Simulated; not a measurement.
Runs of the program on CuO. Symmetry: P6_3mc, No. 186, hexagonal system. Conventional cell: a = 3.288 Å, b = 3.288 Å, c = 5.385 Å, α = 90.00°, β = 90.00°, γ = 120.00°. Cu (site symmetry 3m) has 4 O at 2.01 to 2.02 Å as nearest neighbours. O (site symmetry 3m) is surrounded by 4 Cu at 2.01 to 2.02 Å. Measurements of this composition are mostly on another form, of space group No. 15.

```csv
task,level,U,cell,k mesh,cutoff (eV),points for each segment of the path,hubbard projectors,double counting,atoms under strain,gap on the mesh (eV),pressure (GPa),largest force (eV/Å)
band structure,RPBE,-,as given,9 × 9 × 5,420,14,-,-,-,none,(b),0.08
band structure,PBEsol+U,Cu d U = 4.5 eV,as given,9 × 9 × 5,420,14,ortho-atomic (the default),fll (the default),-,none,-12.8,(a)
relaxation of cell and atoms,BLYP,-,relaxed,9 × 9 × 5,420,-,-,-,-,none,0.0,-
elastic constants,r2SCAN,-,as given,8 × 8 × 4,500,-,-,-,relaxed,none,-14.5,-
```

Alike in all rows: potentials or basis built-in PAW; no spin polarisation; smearing fermi-dirac 0.05 eV.

Question: Fill in the values left out.

Answer: (a) 0.07; (b) -4.7.

Caveats: the run has no spin polarisation; the PAW data sets come from PBE, with cores solved anew for the run's functional, which leaves a small shift of forces and pressure; semilocal functionals often make such compounds metallic where correlation or magnetic order opens a gap, which also shifts bond lengths (some runs); U without spin polarisation on a metal has little footing (some runs); the plane-wave basis is chosen anew once the cell has moved, so the energies of steps on either side of that aren't comparable (some runs); the cell is more than 3 GPa from zero pressure, which shifts response properties (some runs); elastic constants of metals need much finer meshes, so these are rough (some runs).

A gap of «none» marks a metal or a gap under the smearing width.

Runs at the PBE level aren't shown here.

Wall times with 4 atoms in the input: RPBE band structure, 6.6 s; PBEsol+U band structure, 8 s; BLYP cell relaxation, 20 s; r2SCAN elastic-constant run, 3.9 min. They ran on 2 threads of Arm Neoverse V2. Launch command: `dft run input.yaml --threads 2 --pin off --max-ram 5632MiB --backend cpu --events-out ev --progress --plain --runs-dir out`. The times give a sense of scale, and aren't a controlled comparison. The hosts were shared with other jobs. The program was a development build.
